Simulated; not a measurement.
All numbers below come from DFT PBE, scalar-relativistic, plane waves, PAW. Each cell gets a short relaxation within its symmetry: 420 eV, a coarse mesh through Γ, smearing of 0.2 eV, at most 16 steps to 0.08 eV/Å and 0.8 GPa. Magnetic atoms start with parallel moments. Energies are free energies per atom, good to about 0.1 eV/atom between metallic cells, end volumes are rough, and groups of ends are read at 0.1 Å.

Two trial cells of Al3RuN, not yet relaxed:

A.

```xyz
5
Lattice="-2.3461 2.5634 3.2727 2.3461 -2.5634 3.2727 2.3461 2.5634 -3.2727" Properties=species:S:1:pos:R:3 pbc="T T T"
Al    0.0000    2.5634    2.0634
Al    2.3461    0.0000    1.2093
Al    0.0000    0.0000    0.0000
Ru    0.0000    0.0000    3.2727
N     0.0000    2.5634    0.0000
```

B.

```xyz
5
Lattice="2.9800 0.0000 0.0000 -1.4900 2.5808 0.0000 0.0000 0.0000 8.7000" Properties=species:S:1:pos:R:3 pbc="T T T"
Al    0.0000    1.7205    2.4969
Al    0.0000    0.0000    0.0000
Al    0.0000    1.7205    6.6120
Ru    1.4900    0.8603    4.5240
N     0.0000    0.0000    1.8966
```

**Question.** Does the order of the two change on relaxation?

**Answer.** As given, B is lower by 0.61 eV/atom. Relaxed, B is lower by 0.27 eV/atom, so the order holds. A goes from Immm at 15.7 Å³/atom to Immm at 13.1 Å³/atom and gains 0.44 eV/atom. B goes from P3m1 at 13.4 Å³/atom to P3m1 at 13.6 Å³/atom and gains 0.10 eV/atom. The closest pair in A goes from Al–N at 2.06 Å to Al–N at 1.88 Å. The closest pair in B goes from Al–N at 1.82 Å to Al–N at 1.86 Å. At the end: counting Al or Ru atoms around N (for each partner element, those within 1.25 times its shortest distance or 1.15 times the sum of covalent radii, where it is the nearest in units of that sum or under 1.3), A has N 6 and B has N 4. The lowest end among all the guesses of this search lies 0.29 eV/atom under the better of the two.

The starting moments died out in these cells; another start or a finer mesh might hold them.

Run times: of two of the runs behind this (PBE cell relaxation; inputs of 5 atoms), the shorter needed 39 s of wall time and the longer 62 s, on one thread of AMD EPYC 7R43 (Zen 3). Launch command: `dft run input.yaml --threads 1 --pin off --max-ram 2560MiB --backend cpu --events-out ev --progress --plain --runs-dir out`. The hosts were shared with other jobs. The program was a development build.
